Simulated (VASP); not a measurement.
## Input and output of a VASP PBE0 single-point calculation on AlAs (zincblende)

INCAR

```
LCHARG = .FALSE.
SIGMA = 0.01
IBRION = -1
LWAVE = .FALSE.
ISTART = 1
ALGO = Normal
NBANDS = 11
ISIF = 2
AEXX = 0.25
LASPH = .TRUE.
HFRCUT = -1
ENCUT = 520
EDIFF = 1E-7
PRECFOCK = Fast
GGA = PE
NSW = 0
NELM = 120
ISMEAR = 0
PREC = Accurate
LREAL = .FALSE.
LHFCALC = .TRUE.
```

The run starts from the orbitals of a PBE run on the same cell and mesh.

KPOINTS

```
KPOINTS created by Atomic Simulation Environment
0
Gamma
6 6 6
0 0 0
```

KPOINTS_OPT

```
special points
6
Reciprocal
0.0000000000 0.0000000000 0.0000000000 1
0.5000000000 0.0000000000 0.5000000000 1
0.5000000000 0.2500000000 0.7500000000 1
0.3750000000 0.3750000000 0.7500000000 1
0.5000000000 0.5000000000 0.5000000000 1
0.6250000000 0.2500000000 0.6250000000 1
```

POSCAR

```
Al As
 1.0000000000000000
    -0.0000000000000000    2.8389246377092618    2.8389246377092618
     2.8389246377092618    0.0000000000000000    2.8389246377092618
     2.8389246377092618    2.8389246377092618    0.0000000000000000
 Al  As
   1   1
Cartesian
  0.0000000000000000  0.0000000000000000  0.0000000000000000
  1.4194623188546309  1.4194623188546309  1.4194623188546309
```

VASP ran with the recommended PBE PAW datasets (8 valence electrons in the cell).

From OUTCAR

```
k-points           NKPTS =     16   k-points in BZ     NKDIM =    216   number of bands    NBANDS=     11

   NELECT =       8.0000    total number of electrons

   dimension x,y,z NGX =    30 NGY =   30 NGZ =   30
   dimension x,y,z NGXF=    60 NGYF=   60 NGZF=   60

  energy-cutoff  :      520.00
  volume of cell :       45.76
      direct lattice vectors                 reciprocal lattice vectors
     0.000000000  2.838924638  2.838924638    -0.176123027  0.176123027  0.176123027
     2.838924638  0.000000000  2.838924638     0.176123027 -0.176123027  0.176123027
     2.838924638  2.838924638  0.000000000     0.176123027  0.176123027 -0.176123027

 k-points in reciprocal lattice and weights: KPOINTS created by Atomic Simulation Env
   0.00000000  0.00000000  0.00000000       0.005
   0.16666667  0.00000000  0.00000000       0.037
   0.33333333  0.00000000  0.00000000       0.037
   0.50000000  0.00000000  0.00000000       0.019
   0.16666667  0.16666667  0.00000000       0.028
   0.33333333  0.16666667  0.00000000       0.111
   0.50000000  0.16666667  0.00000000       0.111
  -0.33333333  0.16666667  0.00000000       0.111
   ...

 E-fermi :   3.0707

 k-point     1 :       0.0000    0.0000    0.0000
  band No.  band energies     occupation
      1     -10.1081      2.00000
      2       3.0170      2.00000
      3       3.0170      2.00000
      4       3.0170      2.00000
      5       6.5122      0.00000
      6       8.8409      0.00000
      7       8.8409      0.00000
      8       8.8409      0.00000
      9      13.5449      0.00000
     10      13.8069      0.00000
     11      13.8069      0.00000

 k-point     2 :       0.1667    0.0000    0.0000
  band No.  band energies     occupation
      1      -9.8084      2.00000
      2       0.7737      2.00000
      3       2.7318      2.00000
      4       2.7318      2.00000
      5       7.2987      0.00000
      6       9.3115      0.00000
      7       9.3115      0.00000
      8       9.7756      0.00000
      9      12.9612      0.00000
     10      12.9612      0.00000
     11      14.4516      0.00000

 k-point     3 :       0.3333    0.0000    0.0000
  band No.  band energies     occupation
      1      -9.0549      2.00000
      2      -1.9395      2.00000
      3       2.2880      2.00000
      4       2.2880      2.00000
      5       6.8035      0.00000
      6       9.4548      0.00000
      7       9.4548      0.00000
      8      12.2063      0.00000
      9      13.8405      0.00000
     10      13.8405      0.00000
     11      14.0865      0.00000

 k-point     4 :       0.5000    0.0000    0.0000
  band No.  band energies     occupation
      1      -8.5199      2.00000
      2      -3.1582      2.00000
      3       2.1041      2.00000
      4       2.1041      2.00000
      5       6.5586      0.00000
      6       9.2533      0.00000
      7       9.2533      0.00000
      8      12.3970      0.00000
      9      16.0159      0.00000
     10      16.5385      0.00000
     11      16.5385      0.00000

 k-point     5 :       0.1667    0.1667    0.0000
  band No.  band energies     occupation
      1      -9.7071      2.00000
      2       0.8916      2.00000
      3       2.1683      2.00000
      4       2.1683      2.00000
      5       7.7500      0.00000
      6       8.4639      0.00000
      7      10.2608      0.00000
      8      10.2608      0.00000
      9      11.5720      0.00000
     10      14.3228      0.00000
     11      15.4335      0.00000

 k-point     6 :       0.3333    0.1667    0.0000
  band No.  band energies     occupation
      1      -9.0910      2.00000
      2      -1.2028      2.00000
      3       1.4864      2.00000
      4       1.6717      2.00000
      5       7.5298      0.00000
      6       9.1018      0.00000
      7      10.1292      0.00000
      8      10.8990      0.00000
      9      13.6103      0.00000
     10      15.0045      0.00000
     11      15.8196      0.00000

 k-point     7 :       0.5000    0.1667    0.0000
  band No.  band energies     occupation
      1      -8.4005      2.00000
      2      -2.8142      2.00000
      3       0.7330      2.00000
      4       1.6289      2.00000
      5       7.4159      0.00000
      6       9.3420      0.00000
      7      10.4260      0.00000
      8      11.8451      0.00000
      9      14.4652      0.00000
     10      16.3479      0.00000
     11      16.7617      0.00000

 k-point     8 :      -0.3333    0.1667    0.0000
  band No.  band energies     occupation
      1      -8.5911      2.00000
      2      -2.4171      2.00000
      3       0.4999      2.00000
      4       2.0508      2.00000
      5       7.7731      0.00000
      6       9.4140      0.00000
      7      10.0852      0.00000
      8      12.1888      0.00000
      9      13.1938      0.00000
     10      14.8912      0.00000
     11      16.5071      0.00000

 k-point     9 :      -0.1667    0.1667    0.0000
  band No.  band energies     occupation
      1      -9.3477      2.00000
      2      -0.5939      2.00000
      3       1.2031      2.00000
      4       2.6439      2.00000
      5       8.2243      0.00000
      6       9.2742      0.00000
      7       9.6185      0.00000
      8      10.5310      0.00000
      9      11.9198      0.00000
     10      14.3911      0.00000
     11      16.2331      0.00000

 k-point    10 :       0.3333    0.3333    0.0000
  band No.  band energies     occupation
      1      -8.6754      2.00000
      2      -1.7108      2.00000
      3       1.0471      2.00000
      4       1.0471      2.00000
      5       6.3655      0.00000
      6       7.4429      0.00000
      7      13.0034      0.00000
      8      13.0034      0.00000
      9      13.8607      0.00000
     10      15.8588      0.00000
     11      18.5699      0.00000

 k-point    11 :       0.5000    0.3333    0.0000
  band No.  band energies     occupation
      1      -8.0986      2.00000
      2      -2.6232      2.00000
      3      -0.0335      2.00000
      4       0.9104      2.00000
      5       6.4737      0.00000
      6       8.2039      0.00000
      7      12.7527      0.00000
      8      13.1337      0.00000
      9      15.6655      0.00000
     10      16.5808      0.00000
     11      18.0819      0.00000

 k-point    12 :      -0.3333    0.3333    0.0000
  band No.  band energies     occupation
      1      -8.0586      2.00000
      2      -2.5901      2.00000
      3      -0.8494      2.00000
      4       1.3296      2.00000
      5       7.0182      0.00000
      6      10.9828      0.00000
      7      12.0951      0.00000
      8      12.3952      0.00000
      9      12.7296      0.00000
     10      13.6744      0.00000
     11      19.2052      0.00000

 k-point    13 :       0.5000    0.5000    0.0000
  band No.  band energies     occupation
      1      -7.8989      2.00000
      2      -3.0129      2.00000
      3       0.6198      2.00000
      4       0.6198      2.00000
      5       5.7780      0.00000
      6       6.6769      0.00000
      7      15.3315      0.00000
      8      15.3315      0.00000
      9      16.7047      0.00000
     10      17.4987      0.00000
     11      17.4987      0.00000

 k-point    14 :       0.5000    0.3333    0.1667
  band No.  band energies     occupation
      1      -8.4627      2.00000
      2      -2.1088      2.00000
      3       0.0440      2.00000
      4       1.2326      2.00000
      5       8.1439      0.00000
      6       9.1251      0.00000
      7       9.7262      0.00000
      8      12.7295      0.00000
      9      14.0875      0.00000
     10      15.6276      0.00000
     11      17.9168      0.00000

 k-point    15 :      -0.3333    0.3333    0.1667
  band No.  band energies     occupation
      1      -8.0564      2.00000
      2      -2.6656      2.00000
      3      -0.4582      2.00000
      4       0.8160      2.00000
      5       8.4185      0.00000
      6       9.1525      0.00000
      7      11.4255      0.00000
      8      12.1334      0.00000
      9      13.1845      0.00000
     10      16.4294      0.00000
     11      17.7385      0.00000

 k-point    16 :      -0.3333    0.5000    0.1667
  band No.  band energies     occupation
      1      -7.8737      2.00000
      2      -2.7512      2.00000
      3      -0.1990      2.00000
      4       0.0907      2.00000
      5       7.6081      0.00000
      6       8.6237      0.00000
      7      11.8897      0.00000
      8      12.5836      0.00000
      9      15.5694      0.00000
     10      17.2700      0.00000
     11      17.5679      0.00000

  Total       -0.0395694     -0.0395694     -0.0395694     -0.0000000      0.0000000      0.0000000
  in kB       -1.3854096     -1.3854096     -1.3854096     -0.0000000      0.0000000      0.0000000
  external PRESSURE =      -1.3854096 kB  Pullay stress =       0.0000000 kB

 POSITION                                       TOTAL-FORCE (eV/Angst)
 -----------------------------------------------------------------------------------
      0.00000      0.00000      0.00000        -0.000000     -0.000000     -0.000000
      1.41946      1.41946      1.41946         0.000000      0.000000      0.000000
 -----------------------------------------------------------------------------------
    total drift:                               -0.000000     -0.000000     -0.000000

  FREE ENERGIE OF THE ION-ELECTRON SYSTEM (eV)
  ---------------------------------------------------
  free  energy   TOTEN  =       -11.8388551775 eV

  energy  without entropy=      -11.8388551775  energy(sigma->0) =      -11.83885518
```

```yaml
gap_between_bands_v_and_c: 2.76 eV
least_direct_gap: 3.50 eV
pressure: -0.1 GPa
```

Band v is the last that the valence electrons fill when counted band by band, and c is the next.
